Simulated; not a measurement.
## Energy ranking of Te2As structures

These are results of DFT PBE, scalar-relativistic, plane waves, PAW, not measurements. All cells share a 420 eV cutoff and Γ-centred k meshes spaced at most about 0.3 Å⁻¹ (about 0.25 or finer for metals, 2π included). No spin polarisation.

Formation energies are uncorrected and refer to the elements' standard structures at the same level.

These are static total energies at zero pressure. Only the structures computed here compete, so a lower one can exist. The k mesh leaves some 4 meV/atom of noise in the energy of each metallic cell. No dispersion correction is applied, so the spacing and binding between layers, chains or molecules are poorly described (C2/m at 30.4 Å³/atom, Pmmm, R-3m, C2/m at 29.3 Å³/atom), and this can change margins and order among such cells. These runs have no spin–orbit coupling, which can matter for Te. In P-3m1 at 28.4 Å³/atom, Pmmm, R-3m, C2/m at 29.3 Å³/atom, Fm-3m and others an odd number of electrons in the primitive cell allows no gap without spin; a larger cell or a magnetic state could open one. The reference forms of As and Te are held partly by dispersion forces, which this level lacks.

Invented guesses were relaxed alike, and ends that match in structure were merged. ΔE counts from the first row. Coordination counts all near atoms (for each partner element, those within 1.25 times its shortest distance or 1.15 times the sum of covalent radii, where it is the nearest in units of that sum or under 1.3; a plus sign parts groups by distance over the sum of covalent radii; the shortest distance is added where it exceeds 1.18 times the sum of covalent radii; a slash parts the counts of unlike sites). The ends were matched against large subsets of the Crystallography Open Database and the Materials Project, so a missing match doesn't prove that a structure is unreported.

```
#                         reached from                   type and space group  atoms  Å³/atom                       coordination  ΔE (meV/atom)  gap on mesh (eV)  in databases
1  a cell proposed by chemical analogy                          C2/m (No. 12)      6     30.4                      Te 3/14, As 5              0              0.00      no match
2                          random cell   anti-cadmium iodide, P-3m1 (No. 164)      3     28.4                         Te 6, As 6             14              0.00      no match
3                          random cell                          Pmmm (No. 47)      3     32.1                       Te 4, As 4+2             27              0.00      no match
4  a cell proposed by chemical analogy                        P-3m1 (No. 164)      6     28.2                         Te 6, As 6             32              0.00      no match
5  a cell proposed by chemical analogy  anti-cadmium chloride, R-3m (No. 166)      3     28.5                      Te 3+12, As 6             36              0.00      no match
6                    CrBr2 type (C2/m)                          C2/m (No. 12)      3     29.3                         Te 3, As 6             38              0.00      no match
7           anti-fluorite type (Fm-3m)         anti-fluorite, Fm-3m (No. 225)      3     29.8  Te 10 from 3.1 Å, As 8 from 3.1 Å            297              0.00      no match
8                   AlB2 type (P6/mmm)                       P6/mmm (No. 191)      3     26.1              Te 5, As 2 from 3.1 Å            477              0.00      no match
```

The lowest: Space group C2/m (No. 12), monoclinic, a = 11.563 Å, b = 4.179 Å, c = 9.313 Å, β = 125.8°. Te on its first site is surrounded by 1 Te at 2.81 Å and 2 As at 2.92 Å; Te on its second site is surrounded by 1 As at 2.66 Å and 2 As at 3.00 Å; As is surrounded by 1 Te at 2.66 Å and 4 Te at 2.92–3.00 Å. Its energy over the elements is +0.05 eV/atom. A positive value: parting into the elements would lower its energy. An observed structure of this formula, if there is one, may be missing.

Space group C2/m (No. 12). a = 11.563 Å, b = 4.179 Å, c = 9.313 Å, α = 90.00°, β = 125.75°, γ = 90.00°
```json
{"atom": "Te", "site": "4i", "symmetry": "m", "x": "0.0743", "y": "0.5000", "z": "0.4231"}
{"atom": "Te", "site": "4i", "symmetry": "m", "x": "0.3106", "y": "0.0000", "z": "0.8702"}
{"atom": "As", "site": "4i", "symmetry": "m", "x": "0.0699", "y": "0.0000", "z": "0.8464"}
```

The second: Space group P-3m1 (No. 164), trigonal, a = 4.256 Å, c = 5.432 Å. Around Te lie 3 As at 2.95 Å and 3 Te at 3.27 Å; around As lie 6 Te at 2.95 Å. Counting all near atoms, the first has Te 3/14, As 5 and the second has Te 6, As 6. The first holds Te–Te pairs (shortest 2.81 Å); in the second the shortest Te–Te distance is 3.27 Å, near bonding range too. Cells relaxed within their symmetry can be saddle points. Some structure types and database cells were kept out of the candidates from the start, so a known form may be missing.
